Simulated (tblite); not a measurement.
# GFN1-xTB (tblite) on CsCl: a test of settings

Aim: start from a run with usual settings and see what each changed setting does to the results.

Program: tblite 0.8.0. Level of theory: GFN1-xTB (tblite), atoms fixed, no spin polarisation. These are calculated values, not measurements.

## 1. The system as given

The structure is cubic, space group Fm-3m (No. 225). Conventional cell: a = 7.005 Å, b = 7.005 Å, c = 7.005 Å, α = 90.00°, β = 90.00°, γ = 90.00°. Cs (site symmetry m-3m) is surrounded by 6 Cl at 3.50 Å. Cl (site symmetry m-3m) is surrounded by 6 Cs at 3.50 Å.

As a file:

```
CELL_PARAMETERS angstrom
0.00000 3.50229 3.50229
3.50229 0.00000 3.50229
3.50229 3.50229 0.00000
ATOMIC_POSITIONS crystal
Cs 0.00000 0.00000 0.00000
Cl 0.50000 0.50000 0.50000
```

The structure type (rocksalt) is imposed and need not be the compound's stable one.

## 2. The reference run

Contents of run.py:

```python
import json
from ase import Atoms
from ase.build import make_supercell
from ase.units import Bohr, GPa, Hartree
from tblite.interface import Calculator

atoms = Atoms(['Cs', 'Cl'],
              cell=[[0.0, 3.50229, 3.50229], [3.50229, 0.0, 3.50229], [3.50229, 3.50229, 0.0]],
              scaled_positions=[[0.0, -0.0, -0.0], [0.5, 0.5, 0.5]],
              pbc=True)
cluster = make_supercell(atoms, [[-2, 2, 2], [2, -2, 2], [2, 2, -2]])
calc = Calculator('GFN1-xTB', cluster.numbers, cluster.positions / Bohr, lattice=cluster.cell[:] / Bohr, periodic=cluster.pbc)
calc.set('temperature', 0.02 / Hartree)
calc.set('max-iter', 150)
res = calc.singlepoint()
levels = res.get('orbital-energies') * Hartree
nv = round(res.get('orbital-occupations').sum() / 2)
cells = len(cluster) // len(atoms)
out = {'energy_per_cell': res.get('energy') * Hartree / cells, 'homo': levels[nv - 1], 'lumo': levels[nv],
       'stress': (-res.get('virial') * Hartree / cluster.get_volume() / GPa).tolist(), 'charges': res.get('charges')[:len(atoms)].tolist(), 'electrons': 2 * nv / cells}
json.dump(out, open('results.json', 'w'))
for key, value in out.items():
    print(key, value)
```

Launch:

```console
python run.py
```

The log of the run:

```text
------------------------------------------------------------
  cycle        total energy    energy error   density error
------------------------------------------------------------
      1     -149.4233105624  -1.4919244E+02   6.2377226E-01
      2     -105.3548259067   4.4068485E+01   3.8514631E-01
      3      11577.60430318   1.1682959E+04   2.9337842E+00
      4     -120.3461761267  -1.1697950E+04   1.5345980E-01
      5     -139.0066001356  -1.8660424E+01   9.5790396E-02
      6     -143.6698667501  -4.6632666E+00   7.6190970E-02
      7     -143.5181710734   1.5169568E-01   7.6288710E-02
      8     -150.3055131727  -6.7873421E+00   2.4951480E-02
      9     -150.7301321583  -4.2461899E-01   1.8498475E-02
     10     -151.2390959140  -5.0896376E-01   2.0223813E-03
     11     -151.2257870848   1.3308829E-02   3.5250281E-03
     12     -151.2442427102  -1.8455625E-02   1.9847517E-04
     13     -151.2439349738   3.0773640E-04   4.5873205E-04
     14     -151.2442278129  -2.9283903E-04   1.2004120E-04
     15     -151.2442467294  -1.8916562E-05   4.3421269E-05
     16     -151.2442494991  -2.7696456E-06   6.0404502E-06
     17     -151.2442495498  -5.0678494E-08   1.6651107E-06
------------------------------------------------------------

 total:                                   3.606 sec
energy_per_cell -128.6114268270073
homo 46.026310734711544
lumo 50.46762328737528
stress [[-4.064113948635406, 2.0141072600489806e-14, 2.865216197621328e-14], [2.0143167158645924e-14, -4.064113948635461, -2.1621969005126103e-14], [2.865039131635504e-14, -2.1621578337680282e-14, -4.064113948635384]]
charges [0.8409118404142442, -0.8427172666003651]
electrons 8.0
```

Run time: 4.6 s. Hardware: 1 thread of Arm Neoverse N1, shared host; peak memory 0.12 GiB.

Gap 4.44 eV; pressure -4.1 GPa. The 64 atoms of the cluster fold only a few k-points onto the zone centre, so gap and energy may not be converged in the cluster's size. The state is unphysical (a highest filled level at 46 eV), so these numbers say nothing of the crystal.

## 3. Change: accuracy = 0.01

run.py, as its differences from that of step 2:

```diff
@@ -14,2 +14,3 @@
 calc.set('max-iter', 150)
+calc.set('accuracy', 0.01)
 res = calc.singlepoint()
```

Launch:

```console
python run.py
```

The log of the run:

```text
------------------------------------------------------------
  cycle        total energy    energy error   density error
------------------------------------------------------------
      1     -149.4233105624  -1.4919244E+02   6.2377226E-01
      2     -105.3548259067   4.4068485E+01   3.8514631E-01
      3      11577.60430318   1.1682959E+04   2.9337842E+00
      4     -120.3461761267  -1.1697950E+04   1.5345980E-01
      5     -139.0066001356  -1.8660424E+01   9.5790396E-02
      6     -143.6698667501  -4.6632666E+00   7.6190970E-02
      7     -143.5181710734   1.5169568E-01   7.6288710E-02
      8     -150.3055131727  -6.7873421E+00   2.4951480E-02
      9     -150.7301321583  -4.2461899E-01   1.8498475E-02
     10     -151.2390959140  -5.0896376E-01   2.0223813E-03
     11     -151.2257870848   1.3308829E-02   3.5250281E-03
     12     -151.2442427102  -1.8455625E-02   1.9847517E-04
     13     -151.2439349738   3.0773640E-04   4.5873205E-04
     14     -151.2442278129  -2.9283903E-04   1.2004120E-04
     15     -151.2442467294  -1.8916562E-05   4.3421269E-05
     16     -151.2442494991  -2.7696456E-06   6.0404502E-06
     17     -151.2442495498  -5.0678494E-08   1.6651107E-06
     18     -151.2442495539  -4.1636383E-09   2.8311958E-08
------------------------------------------------------------

 total:                                   3.665 sec
energy_per_cell -128.61142683054786
homo 46.02629417670765
lumo 50.467589819863804
stress [[-4.064106471019257, 4.028400459262045e-14, 2.2216825861397564e-14], [4.027629918000329e-14, -4.064106471019281, -2.796927802847026e-14], [2.2218837180995233e-14, -2.7971810059160234e-14, -4.064106471019286]]
charges [0.8409093946379576, -0.842714840263683]
electrons 8.0
```

It took 4.7 s on 1 thread of Arm Neoverse N1, shared host; peak memory 0.12 GiB.

Against the reference run the gap moves by 0.00 eV and the energy by 0.0 meV/atom. The state is unphysical (a highest filled level at 46 eV), so these numbers say nothing of the crystal.

## 4. Change: mixer-damping = 0.7

run.py, as its differences from that of step 3:

```diff
@@ -14,3 +14,3 @@
 calc.set('max-iter', 150)
-calc.set('accuracy', 0.01)
+calc.set('mixer-damping', 0.7)
 res = calc.singlepoint()
```

Launch:

```console
python run.py
```

The log of the run:

```text
------------------------------------------------------------
  cycle        total energy    energy error   density error
------------------------------------------------------------
      1     -149.4233105624  -1.4919244E+02   6.2377226E-01
      2      118.1379336446   2.6756124E+02   5.2354407E-01
      3      12596.10350215   1.2477966E+04   3.1006706E+00
      4     -123.0073978621  -1.2719111E+04   3.1002666E-01
      5     -150.7728379468  -2.7765440E+01   1.7641416E-01
      6     -149.6781266475   1.0947113E+00   7.0812673E-02
      7     -151.1987561521  -1.5206295E+00   1.6410922E-02
      8     -149.8953274866   1.3034287E+00   3.0907853E-02
      9     -151.0665677471  -1.1712403E+00   1.0877607E-02
     10     -151.2385308464  -1.7196310E-01   2.3374406E-03
     11     -151.2415286051  -2.9977586E-03   1.3801706E-03
     12     -151.2441013076  -2.5727026E-03   3.1969353E-04
     13     -151.2442459432  -1.4463551E-04   4.9359198E-05
     14     -151.2442495102  -3.5670037E-06   5.9895348E-06
     15     -151.2442495538  -4.3607599E-08   3.9608375E-07
------------------------------------------------------------

 total:                                   3.498 sec
energy_per_cell -128.6114268304111
homo 46.026264512150284
lumo 50.467557188134485
stress [[-4.064105139367156, 2.8626820980572977e-15, -2.1945546213729658e-14], [2.8584151537476846e-15, -4.064105139366866, -6.603758574845536e-14], [-2.193872103846702e-14, -6.603771085127449e-14, -4.064105139366956]]
charges [0.8409089618426915, -0.8427144091122085]
electrons 8.0
```

Wall time 4.5 s (1 thread of Arm Neoverse N1, shared host); peak memory 0.12 GiB.

Against the reference run the gap moves by 0.00 eV and the energy by 0.0 meV/atom. The state is unphysical (a highest filled level at 46 eV), so these numbers say nothing of the crystal.

## 5. Change: temperature = 0.1

run.py, as its differences from that of step 4:

```diff
@@ -12,5 +12,4 @@
 calc = Calculator('GFN1-xTB', cluster.numbers, cluster.positions / Bohr, lattice=cluster.cell[:] / Bohr, periodic=cluster.pbc)
-calc.set('temperature', 0.02 / Hartree)
+calc.set('temperature', 0.1 / Hartree)
 calc.set('max-iter', 150)
-calc.set('mixer-damping', 0.7)
 res = calc.singlepoint()
```

Launch:

```console
python run.py
```

The log of the run:

```text
------------------------------------------------------------
  cycle        total energy    energy error   density error
------------------------------------------------------------
      1     -149.4233101206  -1.4919244E+02   6.2377224E-01
      2     -105.3548176863   4.4068492E+01   3.8514631E-01
      3      11577.38499430   1.1682740E+04   2.9338898E+00
      4     -120.3859698995  -1.1697771E+04   1.5338667E-01
      5     -139.0325088972  -1.8646539E+01   9.5704886E-02
      6     -143.6692856540  -4.6367768E+00   7.6203183E-02
      7     -143.5297321467   1.3955351E-01   7.6234346E-02
      8     -150.3010716164  -6.7713395E+00   2.5000016E-02
      9     -150.7299794407  -4.2890782E-01   1.8498598E-02
     10     -151.2390688237  -5.0908938E-01   2.0270011E-03
     11     -151.2260600789   1.3008745E-02   3.4985393E-03
     12     -151.2442412294  -1.8181151E-02   2.0056818E-04
     13     -151.2439447973   2.9643215E-04   4.5149744E-04
     14     -151.2442276229  -2.8282567E-04   1.2056042E-04
     15     -151.2442467631  -1.9140179E-05   4.3161279E-05
     16     -151.2442495022  -2.7391242E-06   5.8671576E-06
     17     -151.2442495501  -4.7834817E-08   1.6151378E-06
------------------------------------------------------------

 total:                                   3.624 sec
energy_per_cell -128.61142682726953
homo 46.026310070861335
lumo 50.467622134613606
stress [[-4.064113727967474, 2.057007594887761e-14, 7.54207337051415e-16], [2.0580938265554862e-14, -4.064113727967516, -9.742028809731434e-16], [7.569066860988422e-16, -9.832680015958028e-16, -4.064113727967553]]
charges [0.8409117684653249, -0.8427171951716574]
electrons 8.0
```

Wall time 4.6 s (1 thread of Arm Neoverse N1, shared host); peak memory 0.12 GiB.

Against the reference run the gap moves by 0.00 eV and the energy by 0.0 meV/atom. The state is unphysical (a highest filled level at 46 eV), so these numbers say nothing of the crystal.

## 6. Change: mixer-damping = 1.0

run.py, as its differences from that of step 5:

```diff
@@ -12,4 +12,5 @@
 calc = Calculator('GFN1-xTB', cluster.numbers, cluster.positions / Bohr, lattice=cluster.cell[:] / Bohr, periodic=cluster.pbc)
-calc.set('temperature', 0.1 / Hartree)
+calc.set('temperature', 0.02 / Hartree)
 calc.set('max-iter', 150)
+calc.set('mixer-damping', 1.0)
 res = calc.singlepoint()
```

Launch:

```console
python run.py
```

The log of the run:

```text
------------------------------------------------------------
  cycle        total energy    energy error   density error
------------------------------------------------------------
      1     -149.4233105624  -1.4919244E+02   6.2377226E-01
      2      312.2202558809   4.6164357E+02   8.4929009E-01
      3      13672.83794772   1.3360618E+04   3.2013722E+00
      4     -104.8053567228  -1.3777643E+04   2.9390424E-01
      5     -150.6612035177  -4.5855847E+01   1.7653812E-01
      6     -132.2662030118   1.8395001E+01   1.1196094E-01
      7     -140.9031873647  -8.6369844E+00   8.6614425E-02
      8     -151.1443973321  -1.0241210E+01   1.7897014E-02
      9     -150.9401947350   2.0420260E-01   1.5602067E-02
     10     -151.0859711284  -1.4577639E-01   1.0396677E-02
     11     -151.2037268430  -1.1775571E-01   5.2392455E-03
     12     -151.2402225707  -3.6495728E-02   1.6534047E-03
     13     -151.2438734612  -3.6508905E-03   5.0390558E-04
     14     -151.2442380458  -3.6458461E-04   8.8673428E-05
     15     -151.2442495283  -1.1482491E-05   5.0037417E-06
     16     -151.2442495455  -1.7242286E-08   2.5637147E-06
------------------------------------------------------------

 total:                                   3.556 sec
energy_per_cell -128.61142682342415
homo 46.02624838517291
lumo 50.46756753291095
stress [[-4.064117012084671, 8.768806304512031e-15, 1.7594445174458528e-15], [8.786717145513829e-15, -4.064117012085031, -2.2628979975659562e-14], [1.75767352179324e-15, -2.2631512006361705e-14, -4.0641170120848225]]
charges [0.8409128355489361, -0.84271825887332]
electrons 8.0
```

Run time: 4.5 s. Hardware: 1 thread of Arm Neoverse N1, shared host; peak memory 0.12 GiB.

Against the reference run the gap moves by 0.00 eV and the energy by 0.0 meV/atom. The state is unphysical (a highest filled level at 46 eV), so these numbers say nothing of the crystal.

## 7. Change: cluster = 1x1x1

run.py, as its differences from that of step 6:

```diff
@@ -10,3 +10,3 @@
               pbc=True)
-cluster = make_supercell(atoms, [[-2, 2, 2], [2, -2, 2], [2, 2, -2]])
+cluster = make_supercell(atoms, [[-1, 1, 1], [1, -1, 1], [1, 1, -1]])
 calc = Calculator('GFN1-xTB', cluster.numbers, cluster.positions / Bohr, lattice=cluster.cell[:] / Bohr, periodic=cluster.pbc)
@@ -14,3 +14,2 @@
 calc.set('max-iter', 150)
-calc.set('mixer-damping', 1.0)
 res = calc.singlepoint()
```

Launch:

```console
python run.py
```

The log of the run:

```text
------------------------------------------------------------
  cycle        total energy    energy error   density error
------------------------------------------------------------
      1     -18.83160181683  -1.8802743E+01   5.7199579E-01
      2     -17.06014214467   1.7714597E+00   3.9811666E-01
      3      181.8458117098   1.9890595E+02   1.3420201E+00
      4     -1.085094264821  -1.8293091E+02   3.3804036E-01
      5     -14.41101818386  -1.3325924E+01   1.7633781E-01
      6     -17.00745101009  -2.5964328E+00   1.2513328E-01
      7     -18.32342544945  -1.3159744E+00   6.8125798E-02
      8     -18.41446629337  -9.1040844E-02   5.7399595E-02
      9     -18.69857565894  -2.8410937E-01   3.3791841E-02
     10     -18.77122942710  -7.2653768E-02   2.5616750E-02
     11     -18.84756199680  -7.6332570E-02   1.1206314E-02
     12     -18.86149742354  -1.3935427E-02   5.4624582E-03
     13     -18.86531873154  -3.8213080E-03   1.8404931E-03
     14     -18.86576202884  -4.4329730E-04   5.6869454E-04
     15     -18.86580842896  -4.6400116E-05   5.0948351E-05
     16     -18.86580880384  -3.7488026E-07   5.4701079E-07
------------------------------------------------------------

 total:                                   0.331 sec
energy_per_cell -128.3412015057848
homo 42.55869737488018
lumo 46.78762636243284
stress [[-3.0189470258965407, 4.772796081206994e-15, -1.676247205023995e-14], [4.770779676711591e-15, -3.018947025896397, -1.2242109697409935e-14], [-1.6755699082246512e-14, -1.2240397730517888e-14, -3.0189470258963653]]
charges [0.785788845868982, -0.7857888458689942]
electrons 8.0
```

It took 1.3 s on 1 thread of Arm Neoverse N1, shared host; peak memory 0.095 GiB.

Against the reference run the gap moves by -0.21 eV and the energy by +135.1 meV/atom. One cell at the zone centre alone can't describe the crystal. The state is unphysical (a highest filled level at 43 eV), so these numbers say nothing of the crystal.

## 8. What moved

| change | ends | gap (eV) | energy (meV/atom) | pressure (GPa) | time |
| --- | --- | --- | --- | --- | --- |
| none | converged | 4.44 | 0 | -4.1 | 4.6 s |
| accuracy = 0.01 | converged | 0.00 | 0.0 | 0.0 | 4.7 s |
| mixer-damping = 0.7 | converged | 0.00 | 0.0 | 0.0 | 4.5 s |
| temperature = 0.1 | converged | 0.00 | 0.0 | 0.0 | 4.6 s |
| mixer-damping = 1.0 | converged | 0.00 | 0.0 | 0.0 | 4.5 s |
| cluster = 1x1x1 | converged | -0.21 | +135.1 | +1.0 | 1.3 s |

The first row holds values, the others changes from it. Keys are the program's: temperature in eV (tblite) or K (CP2K), cutoffs in Ry, CUTOFP in Å. Among the numerical settings, cluster = 1x1x1 moves the energy most (+135.1 meV/atom). The reference state itself is unphysical, so no row gives a property of the crystal; the table shows only how the method answers to its settings.
